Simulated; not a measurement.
Method: DFT PBE, scalar-relativistic, plane waves, PAW. All cells share a 420 eV cutoff and Γ-centred k meshes spaced about 0.3 Å⁻¹ or finer (0.25 for metals, 2π included). No spin polarisation.

Structures of Sn₃O₂, relaxed with PBE:

A.

```cif
data_structure
_symmetry_space_group_name_H-M 'I4/mmm'
_symmetry_Int_Tables_number 139
_cell_length_a 3.7498
_cell_length_b 3.7498
_cell_length_c 13.5788
_cell_angle_alpha 90.000
_cell_angle_beta 90.000
_cell_angle_gamma 90.000
_cell_volume 190.93
loop_
_atom_site_label
_atom_site_type_symbol
_atom_site_symmetry_multiplicity
_atom_site_Wyckoff_symbol
_atom_site_fract_x
_atom_site_fract_y
_atom_site_fract_z
_atom_site_occupancy
Sn1 Sn 4 e 0.50000 0.50000 0.16041 1
Sn2 Sn 2 a 0.00000 0.00000 0.00000 1
O1 O 4 d 0.50000 0.00000 0.25000 1
```

B.

```cif
data_structure
_symmetry_space_group_name_H-M 'P-4m2'
_symmetry_Int_Tables_number 115
_cell_length_a 3.7491
_cell_length_b 3.7491
_cell_length_c 7.9395
_cell_angle_alpha 90.000
_cell_angle_beta 90.000
_cell_angle_gamma 90.000
_cell_volume 111.59
loop_
_atom_site_label
_atom_site_type_symbol
_atom_site_symmetry_multiplicity
_atom_site_Wyckoff_symbol
_atom_site_fract_x
_atom_site_fract_y
_atom_site_fract_z
_atom_site_occupancy
Sn1 Sn 2 g 0.50000 0.00000 0.84793 1
Sn2 Sn 1 d 0.00000 0.00000 0.50000 1
O1 O 1 a 0.00000 0.00000 0.00000 1
O2 O 1 b 0.50000 0.50000 0.00000 1
```

C.

```cif
data_structure
_symmetry_space_group_name_H-M 'P4/nmm:1'
_symmetry_Int_Tables_number 129
_cell_length_a 3.7863
_cell_length_b 3.7863
_cell_length_c 14.8072
_cell_angle_alpha 90.000
_cell_angle_beta 90.000
_cell_angle_gamma 90.000
_cell_volume 212.27
loop_
_atom_site_label
_atom_site_type_symbol
_atom_site_symmetry_multiplicity
_atom_site_Wyckoff_symbol
_atom_site_fract_x
_atom_site_fract_y
_atom_site_fract_z
_atom_site_occupancy
Sn1 Sn 2 c 0.00000 0.50000 0.25362 1
Sn2 Sn 2 c 0.50000 0.00000 0.09252 1
Sn3 Sn 2 c 0.50000 0.00000 0.43455 1
O1 O 4 f 0.50000 0.50000 0.17198 1
```

With PBE the energies per atom relative to A are: B +25 meV, C −98 meV.

Task: Does r2SCAN, as single points on these cells at 500 eV, keep the order?

Result: The order stays C < A < B.

| cell | group | coarse PBE screen (meV/atom, to 10) | PBE, fine mesh (meV/atom) | r2SCAN at the PBE cell (meV/atom) | r2SCAN pressure (GPa) | gap PBE (eV) | gap r2SCAN (eV) |
| --- | --- | --- | --- | --- | --- | --- | --- |
| A | I4/mmm | 0 | 0 | 0 | -3.7 | 0.00 | 0.00 |
| B | P-4m2 | 40 | 25 | 35 | -3.0 | 0.00 | 0.00 |
| C | P4/nmm | -100 | -98 | -95 | -3.0 | 0.00 | 0.00 |

Energies count from A, gaps are read on the mesh, and pressure is positive in compression.

For metals, differences of a few meV/atom aren't resolved. Weakly bound directions are ill-defined at this level, which has no dispersion term (P4/nmm), and this can change margins and order among such cells. C has imaginary phonons (to 66i cm⁻¹ on its k mesh, which matters in a metal), so it may be a saddle point. Other cells relaxed within their symmetry can be saddle points.

Wall time of the runs, where recorded: r2SCAN single point (3 runs, 5 to 10 atoms), 41 to 79 s each on one thread; PBE cell relaxation (3 runs, 5 to 10 atoms), 59 s to 3.7 min each on one thread; PBE phonon run, 20 min on 3 threads. They ran on Arm Neoverse V2. Launch command of the longest: `dft run input.yaml --threads 3 --pin off --max-ram 7680MiB --backend cpu --events-out ev --progress --plain --runs-dir out`. This isn't a like-for-like benchmark. The hosts were shared, so the times are rough. The program was a development build.
